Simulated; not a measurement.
The following input was run with an electronic-structure code.

```yaml
crystal:
  lattice:
    - [3.1339852254, 0.0, 0.0]
    - [-1.5669926127, 2.7141108203, 0.0]
    - [0.0, 0.0, 32.0]
  atoms:
    - { symbol: Zr, position: [0.0, 0.0, 0.5] }
    - { symbol: O, position: [0.3333333333, 0.6666666667, 0.5364407145] }
    - { symbol: O, position: [0.3333333333, 0.6666666667, 0.4635592855] }
  periodic: [true, true, false]
basis:
  ecutwfc: 420
kpoints:
  mp_grid: { grid: [12, 12, 1] }
  band_path:
    path:
      - [0, 0, 0]
      - [0.5, 0, 0]
      - [0.3333333333333, 0.3333333333333, 0]
      - [0, 0, 0]
    npoints: 8
hamiltonian:
  xc: pbe
  dispersion: d3bj
scf:
  occupations: { method: gaussian, width: 0.02 }
output:
  forces: true
  stress: true
  eigenvalues: true
  write_density: true
  write_potential: true
  elf: true
  volumetric_format: npy
efield:
  axis: 3
  amplitude: 0.2
```

Run as
```bash
dft run input.yaml --threads 1 --pin off --max-ram 2560MiB --backend cpu --events-out ev --progress --plain --runs-dir out
```

The calculation used DFT PBE+D3(BJ), scalar-relativistic, plane waves, PAW.

Part of what the program printed, abridged (final results; tables in files aren't shown):

```
SCF 1 converged in 11 iterations: F = -5322.138571 eV  dr2 = 6.78e-8
efield: sawtooth ramp at fractional position 0.7812 (kept from the solve that this one continues, or follows in the run), width 0.4375; the density the first Hamiltonian is built on has a dipole p = 0.032 e·Å; `efield.dipole_correction` is off, so that where the cell repeats along the axis the dipole's images put a field D = 2.10e-2 V/Å through it; the planar-averaged density in the ramp window peaks in size at 2.5e-6 e/Å³
WARN: The output density's exchange-correlation potential varies sharply where the density is thin. Do not read a vacuum level from v_tot or v_xc, or from such a field of the output density. On a cell that repeats whose density bears no net charge and no dipole along the vacuum's axis use v_es (v_loc + v_h of the components); under efield.dipole_correction with no amplitude use v_es + v_field, which holds any external_charges[].barrier, or the levels of the report's work_function block, which leave it out; under a non-zero efield.amplitude the vacuum is tilted and has no level; on a cell that repeats and bears such a dipole with no correction it is tilted too, and efield.dipole_correction wi ...
SCF converged after 11 iterations
Free energy (F): -5322.138571 eV
Harris-Foulkes:  -5322.138571 eV  (|F-HF|=1.51e-9)
Internal energy: -5322.138571 eV  (E = F + TS)
E sigma→0 (E₀):  -5322.138571 eV
Fermi energy:    -7.250827 eV
Dipole field:    D = 0.020956 V/Å  (p = 0.031522 e·Å, saw-weighted)
Work function:   not extracted (applied field tilts the vacuum); planar V_es + V_field profile in the machine report
Levels:          The Fermi level and band energies are counted from a zero that moves with the ramp; work functions are not
--- Per-component energies (eV) ---
  E_band       = -541.853580
  E_kinetic    = 684.466035
  E_local      = -43579.389066  (includes V_loc(G=0)·N_el)
  E_nonlocal   = 172.540109
  E_hartree    = 21355.497362
  E_xc         = -310.553565
  E_vxc        = -380.832920  (∫ρ·V_xc dr)
  E_paw        = -3268.520253  (= ΣΔE_a)
  E_vpaw       = -149.640365  (= ΣTr[D̂ρ^β])
  E_aug_tail   = 0.004879  (compensation charges beyond the density's cutoff)
  E_efield     = -0.006304  (sawtooth field / dipole correction)
  E_vefield    = -0.006304  (∫n·V_field dr)
  E_ewald      = 19624.209861
  E_disp       = -0.387628  (pairwise vdW)
  E_smearing   =  0.000000  (= −TS)
--- Forces (eV/Å), atoms counted from 1 ---
  atom   1  Zr     0.00000000     0.00000000     0.16058770
  atom   2  O      0.00000000     0.00000000    -0.07882751
  atom   3  O      0.00000000     0.00000000    -0.08176040
--- 2D stress c σ (N/m, compression-positive) ---
        0.012298       0.000000       0.000000
        0.000000       0.012298       0.000000
        0.000000       0.000000       0.000000
  P = ½ c Tr σ = 0.0123 N/m
--- Band table (eV; the first three rows and the last of 19) ---
  k-point 0: bands = ["-56.2978", "-34.5060", "-33.9182", "-33.9182", "-25.4349", "-23.5827", "-12.2767", "-11.2306", "-11.2306", "-9.9677", "-9.9677", "-8.3408", "-4.4854", "-2.7186", "-2.5883", "-2.5883"]
  k-point 1: bands = ["-56.2882", "-34.4821", "-34.0175", "-33.9350", "-25.3451", "-23.6321", "-12.1824", "-11.3518", "-11.1258", "-10.0519", "-10.0514", "-8.2810", "-4.5911", "-2.6976", "-2.5721", "-2.4181"]
  k-point 2: bands = ["-56.2619", "-34.4157", "-34.2777", "-33.9804", "-25.1143", "-23.7677", "-12.0519", "-11.4702", "-10.8376", "-10.2666", "-10.2484", "-8.1852", "-5.0731", "-2.6519", "-2.5078", "-2.0682"]
  k-point 18: bands = ["-56.1340", "-35.0133", "-34.5987", "-34.0787", "-24.4058", "-24.1551", "-12.3851", "-10.9377", "-10.8594", "-10.4068", "-9.3987", "-8.3927", "-6.3431", "-3.8808", "-1.5429", "-0.5466"]
```

The calculation finished and met its thresholds.

The run took 11 s on 1 thread of Intel(R) Xeon(R) 6975P-C (Granite Rapids) (shared host), peak memory 0.49 GiB.